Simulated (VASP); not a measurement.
The system is LuN.

```
Lu N
1.0
     0.00000    2.37000    2.37000
     2.37000    0.00000    2.37000
     2.37000    2.37000    0.00000
Lu N
1 1
Direct
  0.00000 0.00000 0.00000
  0.50000 0.50000 0.50000
```

The cell was built by a generator and needn't be a form met in nature.

```yaml
Program: VASP 6.6.1
Task: relaxation of cell and atoms
Functional: PBEsol
Potentials_or_basis: VASP PAW PBE potentials, release 64 (Lu, N)
Cutoff: 600 eV
k_mesh: 16 × 16 × 16
Occupations: gaussian, width 0.1 eV
Spin: no spin polarisation
```

At the start: pressure -3.6 GPa; volume 13.31 Å³/atom.

Question: How do energy, volume and symmetry change on relaxing?

Answer: Over 26 steps the energy falls by 2.8 meV/atom and the volume is 13.06 Å³/atom (-1.9 %); space group Fm-3m (No. 225, to 0.05 Å).

Step by step:
```tsv
step	energy change (eV)	largest force (eV/Å)	pressure (GPa)	volume (Å³)
1	0.0000	0.0000	-3.62	26.62
2	0.0037	0.0000	4.34	25.48
3	-0.0055	0.0000	0.05	26.14
4	-0.0055	0.0000	-0.14	26.15
5	-0.0055	0.0000	-0.22	26.15
6	-0.0055	0.0000	-0.32	26.14
7	-0.0055	0.0000	-0.53	26.14
8	-0.0055	0.0000	-0.26	26.14
9	-0.0055	0.0000	-0.21	26.14
10	-0.0055	0.0000	-0.19	26.14
11	-0.0055	0.0000	-0.03	26.14
12	-0.0055	0.0000	-0.18	26.14
13	-0.0055	0.0000	-0.20	26.14
14	-0.0055	0.0000	-0.14	26.14
15	-0.0055	0.0000	-0.13	26.14
16	-0.0055	0.0000	-0.22	26.14
17	-0.0055	0.0000	-0.35	26.13
18	-0.0055	0.0000	-0.14	26.12
19	-0.0055	0.0000	0.09	26.10
20	-0.0055	0.0000	0.29	26.11
21	-0.0055	0.0000	0.19	26.12
22	-0.0055	0.0000	-0.11	26.12
23	-0.0055	0.0000	0.16	26.12
24	-0.0055	0.0000	-0.28	26.12
25	-0.0055	0.0000	-0.07	26.12
26	-0.0055	0.0000	-0.02	26.11
```

Final structure:
```
Lu N
1.0
     0.00000    2.35479    2.35479
     2.35479    0.00000    2.35479
     2.35479    2.35479    0.00000
Lu N
1 1
Cartesian
  0.0000 0.0000 0.0000
  2.3548 2.3548 2.3548
```

Caveat: the PAW data sets were made with another functional, which shifts forces and pressure a little.

Time and hardware: the PBEsol cell relaxation behind this (2 atoms in its input) took 22 min of wall time on one MPI rank of Intel Xeon Platinum 8488C (Sapphire Rapids). The command was `mpirun -np 1 vasp_std > vasp.out`. The host was shared, so the time is rough.
